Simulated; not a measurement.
## Phonon spectrum of InGa3N4

Computed with DFT PBE, scalar-relativistic, plane waves, PAW. Plane waves to 420 eV; Γ-centred k mesh 8×8×8; fixed occupations. No spin polarisation. Phonons by linear response, acoustic sum rule imposed.

Equilibrium structure at this level:
```
In Ga N
1.0
    -2.33937    2.33937    4.65328
     2.33937   -2.33937    4.65328
     2.33937    2.33937   -4.65328
In Ga N
1 3 4
Direct
  0.50000 0.50000 0.00000
  0.75000 0.25000 0.50000
  0.25000 0.75000 0.50000
  0.00000 0.00000 0.00000
  0.89974 0.36481 0.00000
  0.63519 0.63519 0.53493
  0.36481 0.89974 0.00000
  0.10026 0.10026 0.46507
```

The structure comes from a generated guess, relaxed at this level; another structure or a mixture of phases may lie lower. The q mesh is coarse, so values between its points are rough.

Force constants from linear response on a 2×2×2 q mesh.

(1) Is the structure dynamically stable on this mesh?

(2) Give the frequencies (cm⁻¹; i marks imaginary ones) at the irreducible q points, in fractions of the reciprocal vectors, the Γ row without the LO field.

Answers

(1) Yes, on this mesh: no mode is imaginary.

(2)
```json
{"q": "0.000 0.000 0.000", "star": "1", "frequencies": "0 0 0 156 156 161 192 213 213 266 266 305 490 490 490 537 537 568 573 574 574 592 622 627"}
{"q": "0.000 0.000 -0.500", "star": "2", "frequencies": "104 105 106 128 137 139 178 193 243 255 294 303 499 501 513 517 518 528 557 569 615 623 630 639"}
{"q": "0.000 -0.500 0.000", "star": "4", "frequencies": "107 124 134 139 160 172 203 209 217 231 260 268 510 511 526 529 537 559 574 588 614 617 629 644"}
{"q": "-0.500 -0.500 -0.500", "star": "1", "frequencies": "110 110 137 137 137 172 172 181 204 214 303 303 516 516 527 527 533 560 560 564 609 612 644 652"}
```

Timing: the PBE phonon run behind this took 28 min of wall time on 4 threads of Arm Neoverse V2, with a peak memory of 4.9 GiB. Launch command: `dft run input.yaml --threads 4 --pin off --max-ram 8192MiB --backend cpu --events-out ev --progress --plain --runs-dir out`. The host was shared with other jobs. The program was a development build.
